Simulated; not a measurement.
# Al3CrN4 (P-43m)

The calculation used an electronic-structure code, DFT PBE, scalar-relativistic, plane waves, PAW.

Plane waves to 420 eV, a k mesh through Γ of 8×8×8 on the computed 8-atom cell and Gaussian smearing (0.10 eV); collinear spin from starting moments 0.0 0.0 0.0 2.4 0.0 0.0 0.0 0.0 μB.

The structure is relaxed at this level of theory with its symmetry kept, and needn't be the ground state of this composition.

```
CELL_PARAMETERS angstrom
4.43618 0.00000 0.00000
0.00000 4.43618 0.00000
0.00000 0.00000 4.43618
ATOMIC_POSITIONS crystal
Al 0.00000 0.50000 0.50000
Al 0.50000 0.00000 0.50000
Al 0.50000 0.50000 0.00000
Cr 0.00000 0.00000 0.00000
N 0.25430 0.25430 0.74570
N 0.25430 0.74570 0.25430
N 0.74570 0.25430 0.25430
N 0.74570 0.74570 0.74570
```

**Question.** Formation energy from the elements' standard states (uncorrected)?

**Answer.** -0.951 eV/atom.

**Question.** Kohn–Sham band gap?

**Answer.** none (metal).

**Question.** Density of states at the Fermi level?

**Answer.** 1.8 states/eV per cell.

**Question.** Orbital (Löwdin) character within 0.5 eV of the Fermi level?

**Answer.** Cr 3d 55 %, N 2p 27 %, Al 3p 8 %, unprojected 5 %.

**Question.** Bader charge by site (e)?

**Answer.** Al (3 in the cell) 2.41, Cr (1 in the cell) 1.47, N (4 in the cell) -2.18.

**Question.** Total moment?

**Answer.** 3.00 μB per cell.

**Question.** Moment by site (μB)?

**Answer.** Cr4 2.16.

Moments started parallel, and an antiferromagnetic order may lie lower.

Only this magnetic start was tried.

Another cell of Al3CrN4 relaxed alike, in I4/mmm, lies 17 meV/atom lower, so this cell isn't the stable form at this level.

The cell was found from a structure generator's guess, not taken from experiment. Löwdin shares on free-atom orbitals overweight diffuse shells.

Cost: 3 of the runs behind this (inputs of 8 atoms) took 84 s to 3.1 min of wall time each, on one thread of Intel Xeon Platinum 8259CL (Skylake/Cascade Lake). Launch command: `dft run input.yaml --threads 1 --pin off --max-ram 2560MiB --backend cpu --events-out ev --progress --plain --runs-dir out`. The hosts were shared, so the times are rough. The program was a development build.
